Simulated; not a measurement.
Input

```yaml
crystal:
  lattice:
    - [3.0570777783, 0.0, 0.0]
    - [-1.5285388892, 2.6475070174, 0.0]
    - [0.0, 0.0, 4.9868382011]
  atoms:
    - { symbol: Li, position: [0.3333333333, 0.6666666667, 0.25] }
    - { symbol: Li, position: [0.6666666667, 0.3333333333, 0.75] }
hamiltonian:
  xc: pbesol
  pseudopotentials:
    kind: paw
    paw:
      Li: "pseudopotentials/Li.paw"
basis:
  ecutwfc: 420
  fft_grid_basis: typed
kpoints:
  mp_grid: { grid: [13, 13, 7], shift: [0, 0, 0] }
magnetization:
  spin_polarized: false
scf:
  occupations: { method: fermi_dirac, width: 0.1 }
  lower_state_search: "off"
output:
  stress: true
  write_density: true
  write_potential: true
  elf: true
  volumetric_format: npy
```

Terminal output

```
Warning: the record states the generating functional pbe (its physics header spells it `PBE`), which answers neither for hamiltonian.xc's functional nor for the pbesol family's — results may be inconsistent (PPs are generated against a specific XC)
Engine: dft, x86_64-unknown-linux-gnu
Pseudopotentials: kind: paw
Pseudopotential: Li, paw, valence charge 3, recommended cutoff 420 eV (normal) 
Functional definition: PBEsol
  exchange = pbesol_x
  correlation = pbesol_c
Crystal: 2 atoms, lattice volume = 40.362 Å³
Basis set: ecut = 420 eV, 785 PW (Γ)
Bands: 7, of which v1, the nominal top of the filled ones, is band 3 counted from 1 (2 counted from 0)
Symmetry: 24 space group operations
Space group: P63/mmc (ITA 194), of the structure as read, at distance tolerance 3.4e-5 Å
k-points: 84 of 1183
Non-local potential: Li, projectors of the file, l = 0: 3, l = 1: 2, l = 2: 1
PAW form: soft (Blöchl's): semilocal exchange-correlation on the pseudo side does not see the compensation charge
PAW one-centre angular grid: Li, 110 points (default); XC on 64 Gauss nodes
Initial density: superposition of atomic densities (neutral atoms: chi_scale 0, normalization atom), corrected by the library's trained network
Initial wavefunctions: pseudopotential atomic-orbital guess
Functional: x = pbesol(κ = 0.804, μ = 0.12345679012345678), c = pbesol(β = 0.046)
SCF iter   1: F=—  HF=-406.013894 eV  |F-HF|=—  |Δ(HF+E_count)|=         —  Δρ=1.53e-3  dr2=3.27e-4  ethr=1.77e-3  ⟨swp⟩=4.0  Hψ=4025  notcnv=0
SCF iter   2: F=—  HF=-406.012805 eV  |F-HF|=—  |Δ(HF+E_count)|=   1.09e-3  Δρ=6.95e-4  dr2=8.23e-5  ethr=5.44e-6  ⟨swp⟩=2.1  Hψ=1477  notcnv=0
SCF iter   3: F=—  HF=-406.012596 eV  |F-HF|=—  |Δ(HF+E_count)|=   2.09e-4  Δρ=4.45e-5  dr2=9.85e-7  ethr=1.37e-6  ⟨swp⟩=2.0  Hψ=840  notcnv=0
iter 4 did not close the SCF: its close was put off for the readings that it lacked (scf_convergence_deferred on its scf_iter line)
SCF iter   4: F=-406.012596 eV  HF=-406.012596 eV  |F-HF|=4.23e-9  |Δ(HF+E_count)|=   5.34e-8  Δρ=2.90e-6  dr2=1.17e-9  ethr=1.64e-8  ⟨swp⟩=2.0  Hψ=767  notcnv=0
iter 5 did not close the SCF: its close was put off for the readings that it lacked (scf_convergence_deferred on its scf_iter line)
SCF iter   5: F=-406.012596 eV  HF=-406.012596 eV  |F-HF|=1.32e-11  |Δ(HF+E_count)|=   3.16e-9  Δρ=1.29e-7  dr2=5.39e-12  ethr=1.95e-11  ⟨swp⟩=2.0  Hψ=860  notcnv=0
SCF iter   6: F=-406.012596 eV  HF=-406.012596 eV  |F-HF|=1.14e-13  |Δ(HF+E_count)|=  1.40e-11  Δρ=1.71e-9  dr2=7.42e-16  ethr=1.00e-12  ⟨swp⟩=3.0  Hψ=1959  notcnv=0
SCF 1 converged in 6 iterations: F = -406.012596 eV  dr2 = 7.42e-16
SCF converged after 6 iterations
Free energy (F): -406.012596 eV
Harris-Foulkes:  -406.012596 eV  (|F-HF|=1.14e-13)
Internal energy: -405.978491 eV  (E = F + TS)
E sigma→0 (E₀):  -405.995544 eV
Entropy (-TS):   -0.034105 eV (-17.053 meV/atom)
Fermi energy:    1.026758 eV
--- Per-component energies (eV) ---
  E_band       = -180.190659
  E_kinetic    = 42.387148
  E_local      = -263.702029  (includes V_loc(G=0)·N_el)
  E_nonlocal   = -66.390764
  E_hartree    = 78.181220
  E_xc         = -19.794922
  E_vxc        = -25.629204  (∫ρ·V_xc dr)
  E_paw        = -39.180022  (= ΣΔE_a)
  E_vpaw       = -23.218266  (= ΣTr[D̂ρ^β])
  E_aug_tail   = 0.000016  (compensation charges beyond the density's cutoff)
  E_ewald      = -137.479138
  E_smearing   = -0.034105  (= −TS)
  E_closure    = -0.000000  (closes the sum)
  Σ components = -406.012596   (vs F -406.012596, Δ=0.00e0)
--- Stress (GPa, compression-positive) ---
       -0.026861      -0.000000       0.000000
       -0.000000      -0.026861       0.000000
        0.000000       0.000000       0.188133
  P = ⅓ Tr σ = 0.0448 GPa (0.448 kbar)
--- Band table (eV; the first three rows and the last of 84) ---
  k-point 0: bands = ["-44.8945", "-44.8750", "-2.5348", "1.0240", "3.9771", "13.5569", "13.5569"]
  k-point 1: bands = ["-44.8935", "-44.8760", "-2.4434", "0.5503", "4.6710", "13.6472", "13.6472"]
  k-point 2: bands = ["-44.8908", "-44.8787", "-2.1690", "-0.2931", "6.1705", "12.3620", "13.9054"]
  k-point 83: bands = ["-44.8708", "-44.8704", "2.6634", "3.0257", "3.8996", "4.4802", "7.2980"]
```

The PBEsol equation of state behind this (2 atoms in its input) needed 1.5 s of wall time on 2 threads of Intel Xeon Platinum 8488C (Sapphire Rapids). The host was shared, and the program was a development build.
